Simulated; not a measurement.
Theory: DFT PBE, scalar-relativistic, plane waves, PAW. Settings: cutoff 420 eV, Γ-centred meshes spaced at most about 0.3 Å⁻¹ (2π included), Gaussian smearing. No spin polarisation.

These are static total energies at zero pressure.

Problem. Order these relaxed structures of ScAlN2 by energy, lowest first, with the energy over the lowest of them.
A.

```xyz
4
Lattice="3.3089 0.0000 0.0000 -1.6544 2.8656 0.0000 0.0000 0.0000 5.9258" Properties=species:S:1:pos:R:3 pbc="T T T"
Sc    0.0000    0.0000    0.0000
Al    0.0000    1.9104    2.9629
N     0.0000    1.9104    1.2182
N     0.0000    1.9104    4.7076
```

B.

```xyz
4
Lattice="3.2777 0.0000 0.0000 0.0000 3.2777 0.0000 0.0000 0.0000 4.6798" Properties=species:S:1:pos:R:3 pbc="T T T"
Sc    0.0000    0.0000    0.0000
Al    1.6388    1.6388    2.3399
N     1.6388    0.0000    1.2892
N     0.0000    1.6388    3.3905
```

Solution. B (0 meV/atom), A (725 meV/atom). Forms: B P-4m2; A P-6m2. Counting N atoms around Al and Sc (those within 1.25 times the shortest such distance or 1.15 times the sum of covalent radii, 1.27 where that leaves under three): B has Sc 4, Al 4; A has Sc 6, Al 2. Both come from invented guesses. The lowest form computed isn't among them: it has Sc and Al ordered on rock salt sites, space group R-3m (No. 166), 10.0 Å³/atom and lies 94 meV/atom below the best shown.

Cells relaxed within their symmetry can be saddle points. Some candidate types were left out of the draw beforehand, so a known form may be missing.
